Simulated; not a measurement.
Input deck for the program, then the block of the output on the nuclei.

The cell is a diffraction structure from the COD, its atoms then relaxed with PBE in this cell.

```yaml
crystal:
  lattice:
    - [5.4537, 0.0, 0.0]
    - [0.0, 4.857, 0.0]
    - [-2.4396874813, 0.0, 7.800794354]
  atoms:
    - { symbol: Li, position: [0.3043473887, 0.5037412691, 0.9936122839] }
    - { symbol: Li, position: [0.6956526113, 1.0037412691, 0.0063877161] }
    - { symbol: Li, position: [0.559841152, 0.4939544565, 0.3956322417] }
    - { symbol: Li, position: [0.440158848, 0.9939544565, 0.6043677583] }
    - { symbol: H, position: [0.9723903083, 0.3781720779, 0.316984538] }
    - { symbol: H, position: [0.0276096917, 0.8781720779, 0.683015462] }
    - { symbol: H, position: [0.0092106903, 0.6229874139, 0.4538906568] }
    - { symbol: H, position: [0.9907893097, 0.1229874139, 0.5461093432] }
    - { symbol: S, position: [0.2919458425, 0.0065948291, 0.2082683967] }
    - { symbol: S, position: [0.7080541575, 0.5065948291, 0.7917316033] }
    - { symbol: O, position: [0.017480686, 0.0833061639, 0.1731961865] }
    - { symbol: O, position: [0.982519314, 0.5833061639, 0.8268038135] }
    - { symbol: O, position: [0.441293598, 0.1170133687, 0.3799823254] }
    - { symbol: O, position: [0.558706402, 0.6170133687, 0.6200176746] }
    - { symbol: O, position: [0.396122817, 0.1278666389, 0.0742232495] }
    - { symbol: O, position: [0.603877183, 0.6278666389, 0.9257767505] }
    - { symbol: O, position: [0.3236368616, 0.7005074152, 0.209302844] }
    - { symbol: O, position: [0.6763631384, 0.2005074152, 0.790697156] }
    - { symbol: O, position: [0.9157620607, 0.4510563668, 0.4118663889] }
    - { symbol: O, position: [0.0842379393, 0.9510563668, 0.5881336111] }
kpoints:
  mp_grid: { grid: [4, 4, 3] }
scf:
  occupations: { method: fermi_dirac, width: 0.02 }
hamiltonian:
  xc: r2scan
  pseudopotentials: { kind: paw }
output:
  forces: true
  stress: true
  populations: true
  efg:
    quadrupole_moments_barn: { Li: -0.0401, H: 0.00285783, S: -0.0694, O: -0.02558 }
    contact_densities: true
  write_density: true
  write_potential: true
  elf: true
  volumetric_format: npy
```

```sh
dft run input.yaml --threads 1 --pin off --max-ram 3072MiB --backend cpu --events-out ev --progress --plain --runs-dir out
```

Of the output, the block on the nuclei alone is shown; the set-up, the SCF iterations, energies, forces and stress are cut. One atom of each set with nearly equal values is shown.

```
--- PAW observables at the nuclei: V_zz in 10²¹ V/m², potentials from the cell's mean, atoms counted from 1 ---
  atom   1  Li V_zz =    -0.067362   η = 0.2337   by run symmetry: allowed   C_q = +0.0653 MHz
            electrostatic potential = -166.502840 V   contact ρ = 94.115668 e/Å³
  atom   3  Li V_zz =    -0.059281   η = 0.6939   by run symmetry: allowed   C_q = +0.0575 MHz
            electrostatic potential = -166.649699 V   contact ρ = 94.172146 e/Å³
  atom   5  H  V_zz =    +3.506569   η = 0.1038   by run symmetry: allowed   C_q = +0.2423 MHz
            electrostatic potential = -34.865509 V   contact ρ = 2.817939 e/Å³
  atom   7  H  V_zz =    +3.396855   η = 0.1201   by run symmetry: allowed   C_q = +0.2347 MHz
            electrostatic potential = -34.865637 V   contact ρ = 2.799650 e/Å³
  atom   9  S  V_zz =    -0.658315   η = 0.1772   by run symmetry: allowed   C_q = +1.1047 MHz
            electrostatic potential = -1620.745863 V   contact ρ = 19725.197664 e/Å³
  atom  11  O  V_zz =   +14.067169   η = 0.1012   by run symmetry: allowed   C_q = -8.7008 MHz
            electrostatic potential = -617.207950 V   contact ρ = 2152.560805 e/Å³
  atom  13  O  V_zz =   +14.270979   η = 0.1014   by run symmetry: allowed   C_q = -8.8269 MHz
            electrostatic potential = -617.142444 V   contact ρ = 2152.053688 e/Å³
  atom  15  O  V_zz =   +14.232171   η = 0.0654   by run symmetry: allowed   C_q = -8.8029 MHz
            electrostatic potential = -617.119695 V   contact ρ = 2152.197747 e/Å³
  atom  17  O  V_zz =   +14.242093   η = 0.0699   by run symmetry: allowed   C_q = -8.8090 MHz
            electrostatic potential = -617.062660 V   contact ρ = 2152.204449 e/Å³
  atom  19  O  V_zz =   -13.590253   η = 0.8665   by run symmetry: allowed   C_q = +8.4059 MHz
            electrostatic potential = -616.530531 V   contact ρ = 2149.316652 e/Å³
```

The run took 33 s of wall time (33 s of CPU time) and 0.87 GiB at its peak, on 1 thread of Intel Xeon 6975P-C (Granite Rapids) (x86_64; 32 cores open to the job, memory cap 3.0 GiB, no GPU), a shared host with a load of 0.3 a core.

The largest force is 0.7 eV/Å, so the atoms aren't at the calculated equilibrium and relaxing them would move these values. With these PAW files V_zz is typically within 2 to 3 % of all-electron values, but misses above 10 % occur on Li. The lattice is static: at room temperature water may turn and average the couplings of its hydrogen. The database positions were far from equilibrium, so the relaxed structure may not be the compound's real one.
